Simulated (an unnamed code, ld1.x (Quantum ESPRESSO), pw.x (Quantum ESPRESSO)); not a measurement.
Equation-of-state test of one RRKJ potential (zirconium)

Zr (Z = 40), norm-conserving RRKJ (Kleinman–Bylander form), made with ld1.x (Quantum ESPRESSO) 7.5 (PBE, scalar-relativistic). Core [Kr], reference 4d2 5s2 5p0. Waves: 5p (bound, empty): rc 4.20 bohr; 4d (bound): rc 2.30 bohr; 5s (bound): rc 2.25 bohr. Local part: the s channel. Core correction: a·sin(br)/r model core inside 2.15 bohr. rho0 = 0.01.

Crystal test: fcc Zr in pw.x 7.5, no spin, 13³ k-points, Fermi–Dirac smearing 0.01 Ry, cutoffs 50/200 Ry. The reference is all-electron LAPW (unnamed code) with the same functional, mesh and smearing; V0 and B0 come from Birch–Murnaghan fits to the pressures at five volumes. Errors are pseudo minus all-electron; Δ is the rms difference of the E(V) curves that follow from these fits, minima aligned, over ±6 % about the mean V0. Mesh and smearing are coarse, so the numbers serve the comparison and aren't converged zero-temperature values; the lattice is a test structure that the element need not adopt.

All-electron: a0 = 4.534 Å (V0 = 23.31 Å³/atom), B0 = 89.0 GPa.

Task: How far does the potential miss the all-electron equation of state?

Result: mean pressure error (GPa): +0.46; a0 (Å): 4.541; a0 error (%): +0.14; B0 error (%): +4.9; Δ (meV/atom): 2.2. The largest radius (4.20 bohr) exceeds half the bond length (3.03 bohr), so the spheres overlap, which is one possible source of error among others. The logarithmic derivative shows an extra or strongly shifted pseudo pole above the reference energy (s near 0.82 Ry).

```json
{"V (Å³/atom)": "22.068", "P all-electron (GPa)": "5.32", "P pseudo (GPa)": "6.11"}
{"V (Å³/atom)": "22.648", "P all-electron (GPa)": "2.68", "P pseudo (GPa)": "3.27"}
{"V (Å³/atom)": "23.229", "P all-electron (GPa)": "0.31", "P pseudo (GPa)": "0.73"}
{"V (Å³/atom)": "23.810", "P all-electron (GPa)": "-1.83", "P pseudo (GPa)": "-1.53"}
{"V (Å³/atom)": "24.390", "P all-electron (GPa)": "-3.75", "P pseudo (GPa)": "-3.56"}
```

Task: At the middle volume, how do free energy and pressure move when the wave cutoff is lowered (ecutrho kept at four times it)?

Result:

```json
{"cutoff (Ry)": "22", "shift of F (meV/atom)": "+113.9", "shift of P (GPa)": "-4.64"}
{"cutoff (Ry)": "30", "shift of F (meV/atom)": "+9.8", "shift of P (GPa)": "-0.03"}
{"cutoff (Ry)": "40", "shift of F (meV/atom)": "+4.5", "shift of P (GPa)": "-0.13"}
```

The run at the middle volume (84 k-points, 9 iterations) took about 9.4 s on one core of a shared host (Neoverse-V2, 192 threads, 1485 GiB, load 98).
